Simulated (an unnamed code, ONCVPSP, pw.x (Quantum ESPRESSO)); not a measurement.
**Equation-of-state test of one ONCV potential (gallium (Ga))**

| Property | Result |
| --- | --- |
| Element | gallium |
| Generator | ONCVPSP 4.0.1.1 (patched build) |
| Type | optimised norm-conserving Vanderbilt (ONCV) |
| Functional | LDA (Perdew-Wang 92) |
| Relativity | scalar-relativistic |
| Frozen core | [Ne] |
| Valence charge | 21 |
| Reference configuration | 3s2 3p6 3d10 4s2 4p1 |
| Partial waves | 3s+4s: rc 1.25 bohr, ncon 3, nbas 8, qcut 10.8 1/bohr, 2 projectors; 3p+4p: rc 1.20 bohr, ncon 3, nbas 8, qcut 11.9 1/bohr, 2 projectors; 3d: rc 1.40 bohr, ncon 3, nbas 6, qcut 11.5 1/bohr, 3 projectors, debl 0.4 Ha |
| Local potential | polynomial inside 0.90 bohr (lpopt 5, dvloc0 0 Ha) |
| Core correction | Teter function, fcfact 3.75, rcfact 1.6 |

In the d channel the program set the typed energies aside and used -0.713, 0.250, 0.650 Ha.

Atomic tests: cutoffs needed: 54 Ha and 60 Ha (the cutoffs (Ha) at which the residual kinetic energy of the hardest occupied pseudo-wave falls to 1 and 0.1 mHa per electron); ghost test: no bound ghost flagged; no localised positive-energy state flagged; configuration tests: 1 of 4 tests not solved or not reliable.

Crystal test: diamond Ga in pw.x 7.5, no spin, 8³ k-points, Fermi–Dirac smearing 0.01 Ry, cutoffs 140/560 Ry. The lattice is a test structure that the element need not adopt, and mesh and smearing are coarse.

pw.x input:

```
&control
  calculation='scf', prefix='x', pseudo_dir='./', outdir='./tmp', tstress=.true., disk_io='none'
/
&system
  ibrav=0, nat=2, ntyp=1, ecutwfc=140, ecutrho=560, nbnd=32,
  occupations='smearing', smearing='fd', degauss=0.01
/
&electrons
  conv_thr=1e-09, mixing_beta=0.4, electron_maxstep=70
/
ATOMIC_SPECIES
Ga 1.0 Ga.UPF
CELL_PARAMETERS angstrom
  0.00000000 2.84052460 2.84052460
  2.84052460 0.00000000 2.84052460
  2.84052460 2.84052460 0.00000000
ATOMIC_POSITIONS crystal
Ga 0.0000 0.0000 0.0000
Ga 0.2500 0.2500 0.2500
K_POINTS automatic
8 8 8 0 0 0
```

```bash
pw.x < Ga.scf.in > Ga.scf.out
```

Q: How does the run end?

A: It converges; the pressure is 0.07 GPa against 0.04 GPa from all-electron LAPW. Atomic configuration tests: 1 of 4 tests not solved or not reliable. The log shows:

```
     number of electrons       =        42.00
     number of Kohn-Sham states=           32
     kinetic-energy cutoff     =     140.0000  Ry
     charge density cutoff     =     560.0000  Ry
     scf convergence threshold =      1.0E-09
     Exchange-correlation= SLA  PW   NOGX NOGC
     number of k points=    29  Fermi-Dirac smearing, width (Ry)=  0.0100
     iteration #  1     ecut=   140.00 Ry     beta= 0.40
     total energy              =   -1016.62161682 Ry
     estimated scf accuracy    <       0.01710347 Ry
     iteration #  2     ecut=   140.00 Ry     beta= 0.40
     total energy              =   -1016.62303106 Ry
     estimated scf accuracy    <       0.00281103 Ry
     iteration #  3     ecut=   140.00 Ry     beta= 0.40
     total energy              =   -1016.62294896 Ry
     estimated scf accuracy    <       0.00061420 Ry
     iteration #  4     ecut=   140.00 Ry     beta= 0.40
     total energy              =   -1016.62296503 Ry
     estimated scf accuracy    <       0.00000247 Ry
     iteration #  5     ecut=   140.00 Ry     beta= 0.40
     total energy              =   -1016.62296554 Ry
     estimated scf accuracy    <       0.00000028 Ry
     iteration #  6     ecut=   140.00 Ry     beta= 0.40
     total energy              =   -1016.62296556 Ry
     estimated scf accuracy    <       0.00000001 Ry
     iteration #  7     ecut=   140.00 Ry     beta= 0.40
     the Fermi energy is     8.1989 ev
!    total energy              =   -1016.62296556 Ry
     estimated scf accuracy    <          1.4E-10 Ry
     smearing contrib. (-TS)   =      -0.00545419 Ry
     The total energy is F=E-TS. E is the sum of the following terms:
     one-electron contribution =    -915.22900147 Ry
     hartree contribution      =     455.55848290 Ry
     xc contribution           =    -114.38729547 Ry
     ewald contribution        =    -442.55969733 Ry
     convergence has been achieved in   7 iterations
          total   stress  (Ry/bohr**3)                   (kbar)     P=        0.66
     Message from routine punch:
     Nothing written, as per user request (disk_io='none')
```

One of the runs behind this, made with ONCVPSP, needed 5.8 s (wall time) on one thread of Arm Neoverse N1. Launch command: `oncvpsp.x < Ga.dat > Ga.out`. The machine was shared with other jobs, which can slow a run.
